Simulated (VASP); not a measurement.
**VASP 6.6.1, LDA single-point calculation, CsI (CsCl)**

INCAR

```
LREAL = .FALSE.
GGA = CA
NELM = 120
ENCUT = 520
ISMEAR = 0
SIGMA = 0.01
LCHARG = .FALSE.
PREC = Accurate
NBANDS = 15
ISIF = 2
LASPH = .TRUE.
IBRION = -1
LWAVE = .FALSE.
NSW = 0
EDIFF = 1E-7
```

KPOINTS

```
KPOINTS created by Atomic Simulation Environment
0
Gamma
6 6 6
0 0 0
```

KPOINTS_OPT

```
special points
4
Reciprocal
0.0000000000 0.0000000000 0.0000000000 1
0.0000000000 0.5000000000 0.0000000000 1
0.5000000000 0.5000000000 0.0000000000 1
0.5000000000 0.5000000000 0.5000000000 1
```

POSCAR

```
Cs I
 1.0000000000000000
     4.6081396953655354    0.0000000000000000   -0.0000000000000000
     0.0000000000000000    4.6081396953655354   -0.0000000000000000
    -0.0000000000000000   -0.0000000000000000    4.6081396953655354
 Cs  I
   1   1
Cartesian
  0.0000000000000000  0.0000000000000000 -0.0000000000000000
  2.3040698476827677  2.3040698476827677  2.3040698476827677
```

VASP ran with the recommended LDA PAW datasets (16 valence electrons in the cell).

Command

```
mpirun -np 1 vasp_std
```

From OUTCAR

```
k-points           NKPTS =     20   k-points in BZ     NKDIM =     20   number of bands    NBANDS=     15

   NELECT =      16.0000    total number of electrons

   dimension x,y,z NGX =    36 NGY =   36 NGZ =   36
   dimension x,y,z NGXF=    72 NGYF=   72 NGZF=   72

  energy-cutoff  :      520.00
  volume of cell :       97.85
      direct lattice vectors                 reciprocal lattice vectors
     4.608139695  0.000000000  0.000000000     0.217007310  0.000000000  0.000000000
     0.000000000  4.608139695  0.000000000     0.000000000  0.217007310  0.000000000
     0.000000000  0.000000000  4.608139695     0.000000000  0.000000000  0.217007310

 k-points in reciprocal lattice and weights: KPOINTS created by Atomic Simulation Env
   0.00000000  0.00000000  0.00000000       0.005
   0.16666667  0.00000000  0.00000000       0.028
   0.33333333  0.00000000  0.00000000       0.028
   0.50000000  0.00000000  0.00000000       0.014
   0.16666667  0.16666667  0.00000000       0.056
   0.33333333  0.16666667  0.00000000       0.111
   0.50000000  0.16666667  0.00000000       0.056
   0.33333333  0.33333333  0.00000000       0.056
   ...

 E-fermi :   0.5798

 k-point     1 :       0.0000    0.0000    0.0000
  band No.  band energies     occupation
      1     -19.8741      2.00000
      2     -10.1874      2.00000
      3      -6.5745      2.00000
      4      -6.5745      2.00000
      5      -6.5745      2.00000
      6       0.3983      2.00000
      7       0.3983      2.00000
      8       0.3983      2.00000
      9       3.9438      0.00000
     10       4.4955      0.00000
     11       4.4955      0.00000
     12       8.1082      0.00000
     13       8.1082      0.00000
     14       8.1082      0.00000
     15      10.5246      0.00000

 k-point     2 :       0.1667    0.0000    0.0000
  band No.  band energies     occupation
      1     -19.8685      2.00000
      2     -10.1881      2.00000
      3      -6.6177      2.00000
      4      -6.5596      2.00000
      5      -6.5596      2.00000
      6      -0.0796      2.00000
      7       0.3631      2.00000
      8       0.3631      2.00000
      9       4.5379      0.00000
     10       4.6577      0.00000
     11       5.0799      0.00000
     12       8.0149      0.00000
     13       8.0149      0.00000
     14       8.2294      0.00000
     15       9.3158      0.00000

 k-point     3 :       0.3333    0.0000    0.0000
  band No.  band energies     occupation
      1     -19.8570      2.00000
      2     -10.1916      2.00000
      3      -6.6926      2.00000
      4      -6.5292      2.00000
      5      -6.5292      2.00000
      6      -0.7834      2.00000
      7       0.2904      2.00000
      8       0.2904      2.00000
      9       5.1007      0.00000
     10       5.7195      0.00000
     11       6.3225      0.00000
     12       7.8769      0.00000
     13       8.0199      0.00000
     14       8.0199      0.00000
     15       8.5289      0.00000

 k-point     4 :       0.5000    0.0000    0.0000
  band No.  band energies     occupation
      1     -19.8513      2.00000
      2     -10.1944      2.00000
      3      -6.7244      2.00000
      4      -6.5139      2.00000
      5      -6.5139      2.00000
      6      -1.0709      2.00000
      7       0.2528      2.00000
      8       0.2528      2.00000
      9       5.4736      0.00000
     10       6.6095      0.00000
     11       6.8662      0.00000
     12       7.1581      0.00000
     13       8.1791      0.00000
     14       8.1791      0.00000
     15       8.7280      0.00000

 k-point     5 :       0.1667    0.1667    0.0000
  band No.  band energies     occupation
      1     -19.8629      2.00000
      2     -10.1790      2.00000
      3      -6.6668      2.00000
      4      -6.5699      2.00000
      5      -6.5460      2.00000
      6      -0.1975      2.00000
      7       0.1383      2.00000
      8       0.3513      2.00000
      9       4.9021      0.00000
     10       5.0146      0.00000
     11       5.3974      0.00000
     12       7.5230      0.00000
     13       7.8297      0.00000
     14       8.6366      0.00000
     15       9.6396      0.00000

 k-point     6 :       0.3333    0.1667    0.0000
  band No.  band energies     occupation
      1     -19.8518      2.00000
      2     -10.1624      2.00000
      3      -6.7446      2.00000
      4      -6.6022      2.00000
      5      -6.5184      2.00000
      6      -0.6739      2.00000
      7       0.0733      2.00000
      8       0.3242      2.00000
      9       5.3140      0.00000
     10       5.6345      0.00000
     11       6.4738      0.00000
     12       7.3071      0.00000
     13       7.7534      0.00000
     14       8.2845      0.00000
     15       8.7230      0.00000

 k-point     7 :       0.5000    0.1667    0.0000
  band No.  band energies     occupation
      1     -19.8462      2.00000
      2     -10.1550      2.00000
      3      -6.7724      2.00000
      4      -6.6255      2.00000
      5      -6.5044      2.00000
      6      -0.8990      2.00000
      7       0.0685      2.00000
      8       0.3088      2.00000
      9       5.4702      0.00000
     10       6.1492      0.00000
     11       6.7466      0.00000
     12       7.5953      0.00000
     13       7.6093      0.00000
     14       7.7092      0.00000
     15       8.7917      0.00000

 k-point     8 :       0.3333    0.3333    0.0000
  band No.  band energies     occupation
      1     -19.8412      2.00000
      2     -10.1026      2.00000
      3      -6.8444      2.00000
      4      -6.7450      2.00000
      5      -6.4964      2.00000
      6      -0.5157      2.00000
      7      -0.2255      2.00000
      8       0.3933      2.00000
      9       5.0254      0.00000
     10       5.5879      0.00000
     11       6.7420      0.00000
     12       7.3558      0.00000
     13       7.4698      0.00000
     14       7.9898      0.00000
     15       9.3034      0.00000

 k-point     9 :       0.5000    0.3333    0.0000
  band No.  band energies     occupation
      1     -19.8359      2.00000
      2     -10.0719      2.00000
      3      -6.8749      2.00000
      4      -6.8329      2.00000
      5      -6.4853      2.00000
      6      -0.5487      2.00000
      7      -0.2363      2.00000
      8       0.4287      2.00000
      9       4.8418      0.00000
     10       5.4633      0.00000
     11       6.7429      0.00000
     12       6.7759      0.00000
     13       7.8402      0.00000
     14       9.1781      0.00000
     15       9.6598      0.00000

 k-point    10 :       0.5000    0.5000    0.0000
  band No.  band energies     occupation
      1     -19.8307      2.00000
      2     -10.0279      2.00000
      3      -6.9299      2.00000
      4      -6.9299      2.00000
      5      -6.4757      2.00000
      6      -0.3649      2.00000
      7      -0.3649      2.00000
      8       0.4930      2.00000
      9       4.4826      0.00000
     10       5.1967      0.00000
     11       6.4437      0.00000
     12       6.4437      0.00000
     13       9.7351      0.00000
     14       9.7351      0.00000
     15       9.7926      0.00000

 k-point    11 :       0.1667    0.1667    0.1667
  band No.  band energies     occupation
      1     -19.8575      2.00000
      2     -10.1636      2.00000
      3      -6.6490      2.00000
      4      -6.6490      2.00000
      5      -6.5492      2.00000
      6      -0.1795      2.00000
      7       0.0902      2.00000
      8       0.0902      2.00000
      9       5.3454      0.00000
     10       5.4850      0.00000
     11       5.4850      0.00000
     12       7.4125      0.00000
     13       7.4125      0.00000
     14       8.0731      0.00000
     15      10.1726      0.00000

 k-point    12 :       0.3333    0.1667    0.1667
  band No.  band energies     occupation
      1     -19.8466      2.00000
      2     -10.1336      2.00000
      3      -6.7593      2.00000
      4      -6.6129      2.00000
      5      -6.5956      2.00000
      6      -0.5737      2.00000
      7      -0.0085      2.00000
      8       0.1358      2.00000
      9       5.6910      0.00000
     10       5.8280      0.00000
     11       6.4153      0.00000
     12       7.3047      0.00000
     13       7.3570      0.00000
     14       7.5555      0.00000
     15       9.4656      0.00000

 k-point    13 :       0.5000    0.1667    0.1667
  band No.  band energies     occupation
      1     -19.8411      2.00000
      2     -10.1191      2.00000
      3      -6.8022      2.00000
      4      -6.6274      2.00000
      5      -6.5945      2.00000
      6      -0.7860      2.00000
      7      -0.0592      2.00000
      8       0.2164      2.00000
      9       5.8180      0.00000
     10       6.0402      0.00000
     11       6.1404      0.00000
     12       7.3995      0.00000
     13       7.9436      0.00000
     14       8.0415      0.00000
     15       9.1135      0.00000

 ...

  Total       -0.9747674     -0.9747674     -0.9747674     -0.0000000      0.0000000     -0.0000000
  in kB      -15.9600652    -15.9600652    -15.9600652     -0.0000000      0.0000000     -0.0000000
  external PRESSURE =     -15.9600652 kB  Pullay stress =       0.0000000 kB

 POSITION                                       TOTAL-FORCE (eV/Angst)
 -----------------------------------------------------------------------------------
      0.00000      0.00000      0.00000         0.000000      0.000000      0.000000
      2.30407      2.30407      2.30407         0.000000      0.000000      0.000000
 -----------------------------------------------------------------------------------
    total drift:                               -0.000000      0.000000      0.000000

  FREE ENERGIE OF THE ION-ELECTRON SYSTEM (eV)
  ---------------------------------------------------
  free  energy   TOTEN  =        -6.1182652764 eV

  energy  without entropy=       -6.1182652764  energy(sigma->0) =       -6.11826528
```

```
gap between bands v and c : 3.45 eV
least direct gap          : 3.55 eV
pressure                  : -1.6 GPa
```

Band v is the last that the valence electrons fill when counted band by band, and c is the next.

The run took about 18 s on one core of a shared host (Intel Xeon Platinum 8488C) and held 0.2 GiB at most.
